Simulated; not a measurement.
# Kick test of a cell of HgS

It was reached by relaxing an invented guess, and it needn't be the stable form of this composition.

Level of theory: DFT PBE, scalar-relativistic, plane waves, PAW. Settings: cutoff 420 eV, Γ-centred mesh 8×8×4 on the computed 4-atom cell, Gaussian smearing of 0.02 eV; no spin polarisation.

The cell below (4 atoms, space group C2/c (No. 15)) is relaxed within its symmetry.

```xyz
4
Lattice="3.8235 -2.2726 0.0478 3.8235 2.2726 0.0478 -2.8739 0.0000 6.6612" Properties=species:S:1:pos:R:3 pbc="T T T"
Hg    0.0000    0.0000    0.0000
Hg   -1.4369    0.0000    3.3306
S     3.1051   -0.7512    1.7131
S     1.6681    0.7512    5.0437
```

For the test a repeat of it with 8 atoms (edges 4.45, 4.45, 13.55 Å) was strained at random (σ = 1.5 % a component), the atoms were moved at random (σ = 0.05 Å), and all was relaxed again on a coarse 4×4×1 mesh (in the run’s order of axes) with 0.10 eV smearing, with no symmetry imposed.

No dispersion correction is applied, so the spacing and binding between layers, chains or molecules are poorly described. These runs have no spin–orbit coupling, which can matter for Hg.

Question: What happens?

Answer: It returns, within 1 meV/atom of the unmoved cell on that mesh and with the same symmetry when read at 0.1 Å (P1 at 0.01 Å, so small strains and shifts remain). So it is stable against the distortions that fit this cell and that this random move excites. Modes that don't fit the cell aren't tested.

Wall time of the runs, where recorded: PBE single point (8 atoms), 5.2 s; PBE cell relaxation (2 runs, 4 to 8 atoms), 61 to 68 s each. They ran on one thread of Arm Neoverse V1. Launch command: `dft run input.yaml --threads 1 --pin off --max-ram 2560MiB --backend cpu --events-out ev --progress --plain --runs-dir out`. Each time covers all that its run computed. The hosts were shared, and the program was a development build.
